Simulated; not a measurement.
Is this structure of CdBr₃ stable?

Atoms and cell were relaxed at zero pressure (5.1 % in volume from the start). The relaxed cell:

```xyz
8
Lattice="7.1122 0.0000 0.5538 3.5561 -5.8537 0.2769 1.7669 0.0000 -5.6851" Properties=species:S:1:pos:R:3 pbc="T T T"
Br    5.9246   -3.8211   -1.1765
Br   10.0666   -3.8211   -3.4010
Br    6.5105   -2.0325   -3.6779
Br    2.3685   -2.0325   -1.4534
Cd    3.5561   -3.8546    0.2769
Cd    7.1122   -1.9991    0.5538
Br    3.1815    0.0000   -4.4180
Br    5.6975    0.0000   -0.7133
```

Space group C2/m (No. 12); conventional cell a = 7.134 Å, b = 11.707 Å, c = 5.953 Å, α = 90.00°, β = 102.81°, γ = 90.00°.

Method: r2SCAN, PAW datasets, plane waves to 500 eV, 4×4×4 Γ-centred mesh, cold occupations of width 0.038 eV. Spin: none; no U, no spin-orbit coupling.

**Question.** What is its formation energy?

**Answer.** -0.575 eV an atom at 0 K against the elements' lowest computed crystals and the free molecules of gases, with no empirical correction.

**Question.** Does it lie on the convex hull?

**Answer.** Among the phases that we computed and relaxed alike, the lowest mixture with other formulas is 25 % Br + 75 % CdBr₂ (shares of atoms). The cell lies 225 meV an atom above it, so it would gain by splitting into them.

The start was: a known structure type with other elements put in, at an estimated volume. An invented cell need not be a known compound.

Caveats: differences under 20 meV an atom lie within the error of meshes and cutoff; the relaxation keeps the start's symmetry, so a distorted cell may lie lower; a metal without spin among anions, where moments or a distortion may lower the energy; no dispersion correction, which matters between weakly bound layers.

The run behind this (8 atoms in its input) took 7.3 min on 2 threads of Arm Neoverse V2. Launch command: `dft run input.yaml --threads 2 --pin off --max-ram 3584MiB --backend cpu --events-out ev --progress --plain --runs-dir out`. The host was shared with other jobs. The program was a development build.
